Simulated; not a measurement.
Boltzmann transport of Ga2SbAs at constant τ

These are results of an electronic-structure code, DFT PBEsol, scalar-relativistic, plane waves, PAW, not measurements. Cutoff 420 eV, 12×12×6 k-points (Γ-centred), Fermi-Dirac smearing of 0.15 eV. No spin polarisation.

Equilibrium structure at this level:
```
Ga Sb As
1.0
     4.15117    0.00000    0.00000
    -2.07558    3.59502    0.00000
     0.00000    0.00000    6.85458
Ga Sb As
2 1 1
Cartesian
  0.0000 0.0000 3.3299
  2.0756 1.1983 0.1105
  0.0000 0.0000 5.9833
  2.0756 1.1983 2.5704
```

The cell was built by swapping an element in a database structure (itself possibly hypothetical) and relaxing; it need not be the stable form of this composition. In a metal these results depend on the k mesh and the smearing. Spin–orbit coupling is left out, which matters for heavy elements. A semilocal functional can close a gap that the real compound has.

Constant relaxation time and rigid bands. The levels are interpolated over the whole zone and filled by a Fermi function at the stated temperature, with the chemical potential set by the electron count. Seebeck coefficients of a few μV/K are small differences and uncertain even in sign.

(1) Give the Drude plasma energies, the density of states at the chemical potential and σ/τ at 300 K.

(2) And the Seebeck coefficient (μV/K)?

## Answers

(1)
```
Plasma energy xx, yy, zz                : 0.70, 0.70, 0.39 eV
Density of states (thermally broadened) : 0.15 states/eV/cell
Conductivity over τ, xx, yy, zz         : 0.1, 0.1, 0.0 ×10²⁰ (Ω·m·s)⁻¹
```

(2)
```json
{"T (K)": "300", "Sxx": "-38.5", "Syy": "-38.5", "Szz": "16.7"}
{"T (K)": "600", "Sxx": "-45.9", "Syy": "-45.9", "Szz": "41.9"}
{"T (K)": "900", "Sxx": "-46.9", "Syy": "-46.9", "Szz": "35.4"}
```

Cost: 1 run of about 15 core-minutes, on Oxide Virtual Turin-like Processor (Zen 5) (shared hosts).